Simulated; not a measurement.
An ordered 4-atom cell of Sr2TeS on the rocksalt lattice (P4/mmm), relaxed with r2SCAN: 4 runs, each a calculation of independent-particle optics. The symmetry is P4/mmm (No. 123, tetragonal); conventional cell a = 4.533 Å, c = 6.414 Å, 32.95 Å³ an atom. S is surrounded by 6 Sr at 3.21 Å; Sr is surrounded by 4 Te at 3.21 Å and 2 S at 3.21 Å; Te is surrounded by 6 Sr at 3.21 Å; Sr is surrounded by 4 S at 3.21 Å and 2 Te at 3.21 Å. The cell comes from a prototype generator: it can be a known phase or a hypothetical one. Spin polarisation is off.

```
CELL_PARAMETERS angstrom
4.53336 0.00000 0.00000
0.00000 4.53336 0.00000
0.00000 0.00000 6.41372
ATOMIC_POSITIONS crystal
S 0.00000 0.00000 0.00000
Sr 0.00000 0.00000 0.50000
Te 0.50000 0.50000 0.50000
Sr 0.50000 0.50000 0.00000
```

On meshes this coarse, single peaks can be features of the mesh. No local fields, no excitons; the zone sum runs over the cells of the mesh, and ε∞ includes the bands left out of the spectrum. Up to four peaks are listed, those above 15 % of the tallest and inside the complete range; the four can differ from row to row.

```tsv
functional	k mesh	broadening (eV)	scissors (eV)	range (eV)	direct gap on the mesh before scissors (eV)	ε∞ xx	ε∞ yy	ε∞ zz	complete up to (eV)	tallest peaks of mean ε₂ (eV)
PBE	6×6×4	0.1	0.00	0–14	1.97	5.85	5.85	5.76	14.0	3.90 5.05 5.60 6.45
r2SCAN	6×6×4	0.1	0.00	0–14	2.38	5.12	5.12	5.05	14.0	5.55 6.20 6.80 7.05
LDA	6×6×4	0.1	0.00	0–14	1.83	6.16	6.16	6.07	14.0	4.95 5.50 6.10 6.35
PBE	6×6×4	0.1	0.80 (to HSE06)	0–14	1.97	5.21	5.21	5.15	14.0	4.70 5.85 6.40 7.25
```

Spin-orbit coupling is left out, which matters wherever the heavy atoms make up the band edges.

Run times: 4 timed runs behind this (inputs of 4 atoms) needed 76 s to 2.1 min of wall time each, on 4 threads of Arm Neoverse N1. Launch command: `dft run input.yaml --threads 4 --pin off --max-ram 3686MiB --backend cpu --events-out ev --progress --plain --runs-dir out`. The hosts were shared, so the times are rough. The program was a development build.
